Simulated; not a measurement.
An input:

```yaml
crystal:
  lattice:
    - [-2.601037212, 2.601037212, 1.4201663178]
    - [2.601037212, -2.601037212, 1.4201663178]
    - [2.601037212, 2.601037212, -1.4201663178]
  atoms:
    - { symbol: As, position: [0.0, 0.0, 0.0] }
    - { symbol: As, position: [0.75, 0.25, 0.5] }
hamiltonian:
  xc: revpbe
  pseudopotentials:
    kind: paw
    paw:
      As: "pseudopotentials/As.paw"
basis:
  ecutwfc: 420
  fft_grid_basis: typed
kpoints:
  mp_grid: { grid: [13, 13, 9], shift: [0, 0, 0] }
magnetization:
  spin_polarized: false
scf:
  occupations: { method: fermi_dirac, width: 0.1 }
relax:
  max_steps: 60
  f_tol: 0.01
  cell: {}
output:
  write_density: true
  write_potential: true
  elf: true
  volumetric_format: npy
```

Output

```
Warning: crystal.symmetry: narrowed to the stabiliser of the k-point mesh — unitary ops 16 → 4; excluded 12 operations that carry a point of the 13×13×9 mesh (shift [0, 0, 0]) off the mesh (the run samples exactly the mesh kpoints.mp_grid names, as under crystal.symmetry.detect: false, and its converged state has the mesh's symmetry, not the crystal's; ε∞, the Born charges and the force constants of a linear response (`dielectric:` by the response, `phonons.method: dfpt`) are averaged over those of the crystal's operations that the state keeps within a tolerance, where `mesh_tensors`, `unaveraged_element` or `gamma_mean_max_change_ev_ang2` stands beside them; a row that `dielectric.field_direction` solves alone is averaged likewise, with nothing beside; a Γ-centred mesh of equal divisions is mapped onto itself by every operation and keeps the whole group, as does a half-shifted one under kpoints.further_shifts: images)
Engine: dft, x86_64-unknown-linux-gnu
Pseudopotentials: kind: paw
Pseudopotential: As, paw, valence charge 15, recommended cutoff 420 eV (normal) 
Functional definition: revPBE
  parameter kappa = 1.245
  parameter beta = 0.06672455060314922
  exchange = pbe_x(kappa = kappa, mu = beta*pi^2/3)
  correlation = pbe_c(beta = beta)
Crystal: 2 atoms, lattice volume = 38.432 Å³
Basis set: ecut = 420 eV, 765 PW (Γ), exchange–correlation on 54×54×54 points (8 copies of the dense FFT grid, shifted against one another)
Bands: 19, of which v1, the nominal top of the filled ones, is band 15 counted from 1 (14 counted from 0)
Symmetry: 4 space group operations
k-points: 413 of 1521
Non-local potential: As, projectors of the file, l = 0: 2, l = 1: 2, l = 2: 3, l = 3: 1
PAW form: soft (Blöchl's): semilocal exchange-correlation on the pseudo side does not see the compensation charge
PAW frozen core: As, regenerated for the run's functional, and the local potential with it (the file was generated under x = pbe(κ = 0.804, μ = 0.2195149727645171), c = pbe(β = 0.06672455060314922))
PAW one-centre angular grid: As, 590 points (default); XC on 64 Gauss nodes
Initial density: superposition of atomic densities (neutral atoms: chi_scale 0, normalization atom), corrected by the library's trained network
Initial wavefunctions: pseudopotential atomic-orbital guess
Functional: x = revpbe(κ = 1.245, μ = 0.2195149727645171), c = pbe(β = 0.06672455060314922)
SCF iter   1: F=—  HF=-9720.049878 eV  |F-HF|=—  |Δ(HF+E_count)|=         —  Δρ=1.46e-3  dr2=3.26e-4  ethr=1.77e-3  ⟨swp⟩=5.2  Hψ=34398  notcnv=0
SCF iter   2: F=—  HF=-9720.049780 eV  |F-HF|=—  |Δ(HF+E_count)|=   9.78e-5  Δρ=9.19e-4  dr2=1.44e-4  ethr=1.09e-6  ⟨swp⟩=2.0  Hψ=17388  notcnv=0
SCF iter   3: F=—  HF=-9720.049927 eV  |F-HF|=—  |Δ(HF+E_count)|=   1.46e-4  Δρ=4.49e-4  dr2=3.84e-5  ethr=4.80e-7  ⟨swp⟩=1.9  Hψ=8580  notcnv=0
SCF iter   4: F=—  HF=-9720.049963 eV  |F-HF|=—  |Δ(HF+E_count)|=   3.62e-5  Δρ=4.24e-5  dr2=4.15e-7  ethr=1.28e-7  ⟨swp⟩=2.0  Hψ=9933  notcnv=0
iter 5 did not close the SCF: its close was put off for the readings that it lacked (scf_convergence_deferred on its scf_iter line)
SCF iter   5: F=-9720.049963 eV  HF=-9720.049963 eV  |F-HF|=9.78e-9  |Δ(HF+E_count)|=   5.73e-7  Δρ=8.99e-6  dr2=2.89e-8  ethr=1.38e-9  ⟨swp⟩=2.0  Hψ=13454  notcnv=0
SCF iter   6: F=-9720.049963 eV  HF=-9720.049963 eV  |F-HF|=6.98e-10  |Δ(HF+E_count)|=   1.38e-8  Δρ=2.01e-6  dr2=1.49e-9  ethr=9.65e-11  ⟨swp⟩=4.6  Hψ=40284  notcnv=0
SCF 1 converged in 6 iterations: F = -9720.049963 eV  dr2 = 1.49e-9
...
SCF iter   5: F=-9720.462645 eV  HF=-9720.462645 eV  |F-HF|=1.02e-10  |Δ(HF+E_count)|=   1.21e-8  Δρ=1.29e-7  dr2=1.73e-11  ethr=1.00e-12  ⟨swp⟩=5.1  Hψ=43935  notcnv=0
SCF 56 converged in 5 iterations: F = -9720.462645 eV  dr2 = 1.73e-11
relax step  56: F+E_penalty+E_count = -9720.46264456 eV  Δ(F+E_penalty+E_count) = -4.834e-4 eV  max|allowed force component| = 3.481e-3 eV/Å  Δτ_max = 0.0000 Å  P = -0.011 GPa  Ω = 77.192 Å³  stress off target by 2.49e-2 GPa  SCF on the basis re-selected at this cell (its energy is not comparable with the rows above)  (5 SCF iters)
basis re-selected at this cell: Δ(F+E_penalty+E_count) = -4.834e-4 eV, ΔP = -0.000 GPa vs the last step (what re-selecting the basis moved, of the pressure what is left beyond the Pulay correction that the steps carried, after the strain that the cell walked since its last selection, with what the two solves' SCF thresholds leave and, on support functions, any second-order correction that the steps lacked; it is no measure of the basis error at this ecutwfc). The dense FFT grid was sized anew with the basis: this SCF ran on 54×54×32 points, the steps before it on 50×50×32, so part of this shift can come from that change (see relax.cell in the input reference). This SCF's stress stands 2.49e-2 GPa from its target on what of the cell is left free (relax.cell.stress_tol is 5.00e-2 GPa) and its largest allowed force component is 3.48e-3 eV/Å (relax.f_tol is 1.00e-2 eV/Å): within both
SCF converged after 5 iterations
Free energy (F): -9720.462645 eV
Harris-Foulkes:  -9720.462645 eV  (|F-HF|=1.02e-10)
Internal energy: -9720.446688 eV  (E = F + TS)
E sigma→0 (E₀):  -9720.454666 eV
Entropy (-TS):   -0.015957 eV (-7.978 meV/atom)
Fermi energy:    3.931229 eV
--- Per-component energies (eV) ---
  E_band       = -656.015509
  E_kinetic    = 203.208626
  E_local      = -6294.204004  (includes V_loc(G=0)·N_el)
  E_nonlocal   = -1343.704844
  E_hartree    = 3233.190302
  E_xc         = -157.538319
  E_vxc        = -156.727897  (∫ρ·V_xc dr)
  E_paw        = -3676.723884  (= ΣΔE_a)
  E_vpaw       = 469.031824  (= ΣTr[D̂ρ^β])
  E_aug_tail   = 0.000014  (compensation charges beyond the density's cutoff)
  E_ewald      = -1684.337949
  E_core_change = -0.336629  (= ΣΔE_core)
  E_smearing   = -0.015957  (= −TS)
  E_closure    = 0.000000  (closes the sum)
  Σ components = -9720.462645   (vs F -9720.462645, Δ=0.00e0)
--- Forces (eV/Å), atoms counted from 1 ---
  atom   1  As    -0.00348147     0.00348147     0.00000000
  atom   2  As     0.00348147    -0.00348147    -0.00000000
  max |Σ_I F_I| component: 4.34e-19 eV/Å
--- Stress (GPa, compression-positive) ---
       -0.008376      -0.014502      -0.002877
       -0.014502      -0.008376      -0.002877
       -0.002877      -0.002877      -0.016870
  P = ⅓ Tr σ = -0.0112 GPa (-0.112 kbar)
--- Band table (eV; the first three rows and the last of 413) ---
  k-point 0: bands = ["-31.9257", "-31.9102", "-31.8829", "-31.8790", "-31.8472", "-31.8407", "-31.8391", "-31.8110", "-31.7846", "-31.7506", "-10.1004", "-5.4558", "1.2917", "1.3842", "4.4803", "6.7502", "7.0397", "8.4444", "10.1864"]
  k-point 1: bands = ["-31.9251", "-31.9117", "-31.8788", "-31.8774", "-31.8513", "-31.8391", "-31.8352", "-31.8113", "-31.7863", "-31.7543", "-9.9742", "-5.5125", "0.5591", "1.2981", "5.5339", "6.0104", "7.1434", "8.9248", "10.3432"]
  k-point 2: bands = ["-31.9236", "-31.9140", "-31.8779", "-31.8642", "-31.8577", "-31.8342", "-31.8294", "-31.8121", "-31.7915", "-31.7649", "-9.5998", "-5.7708", "-0.5021", "1.1999", "5.0207", "6.9441", "7.4507", "9.6286", "10.1853"]
  k-point 412: bands = ["-31.9193", "-31.9174", "-31.8732", "-31.8690", "-31.8275", "-31.8196", "-31.8162", "-31.8146", "-31.8113", "-31.7991", "-8.1864", "-7.2620", "-0.7084", "-0.0364", "5.4242", "6.2487", "8.5424", "9.1930", "9.5355"]
--- Relaxed structure (50 steps of the walk, 48 accepted, 6 SCFs on fresh bases) ---
  F+E_penalty+E_count = -9720.46264456 eV   max|allowed force component| = 3.481e-3 eV/Å   (the final SCF, on the basis selected at the relaxed cell)
  cell:  # Å, volume = 77.1923 Å³
    - [-5.467095799597133, 5.0848396267894715, 1.4092619395934234]
    - [5.0848396267894715, -5.467095799597133, 1.4092619395934234]
    - [2.8815717048754865, 2.8815717048754865, -2.1093648201698745]
  atoms:
    - { symbol: As, position: [0.06776915455266264, -0.06776915455266264, 0.0] }
    - { symbol: As, position: [0.6822308454473369, 0.31776915455266236, 0.49999999999999956] }
```

The revPBE relaxation behind this (2 atoms in its input) took 14 min of wall time on 2 threads of Intel Xeon Platinum 8375C (Ice Lake). The host was shared, so the time is rough. The program was a development build.
